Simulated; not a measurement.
# Run on MnAl

System: MnAl, 2 atoms in the cell.

Input (lattice in Å, positions in fractions of it)
```yaml
crystal:
  lattice:
    - [2.77, 0, 0]
    - [0, 2.77, 0]
    - [0, 0, 3.54]
  atoms:
    - { symbol: Mn, position: [0, 0, 0], spin: 3, spin_axis: [0, 0, 1] }
    - { symbol: Al, position: [0.5, 0.5, 0.5] }
kpoints:
  mp_grid: { grid: [8, 8, 6] }
hamiltonian:
  xc: pbe
  pseudopotentials: { kind: paw_fr, source: dft }
scf:
  occupations: { method: fermi_dirac, width: 0.1 }
output:
  forces: true
  stress: true
magnetization:
  noncollinear: true
  spin_orbit: true
```

Computed with an electronic-structure code, PBE with spin–orbit coupling, plane waves, PAW datasets (earlier set, tuned by hand).

Results

| Item | Value |
| --- | --- |
| Plane-wave cutoff used | 900 eV |
| Pressure | -3.02 GPa |
| Smearing term TS | 18.6 meV/atom |
| Net spin moment | 2.41 μB |
| Valence electrons | 26 |
| Irreducible k-points | 60 |
| Command | dft run input.yaml --threads 1 |
| Hardware | 1 core of an Intel Xeon Platinum 8488C, shared host |
| Wall time | about 93 s |

Stress tensor in GPa, compression positive:
```
-3.08  0.00  0.00
 0.00 -3.08  0.00
 0.00  0.00 -2.92
```

The stress includes the program's correction for the finite plane-wave basis.

The k-mesh is modest, so these values aren't fully converged in k. One magnetic order was tried; another may lie lower.
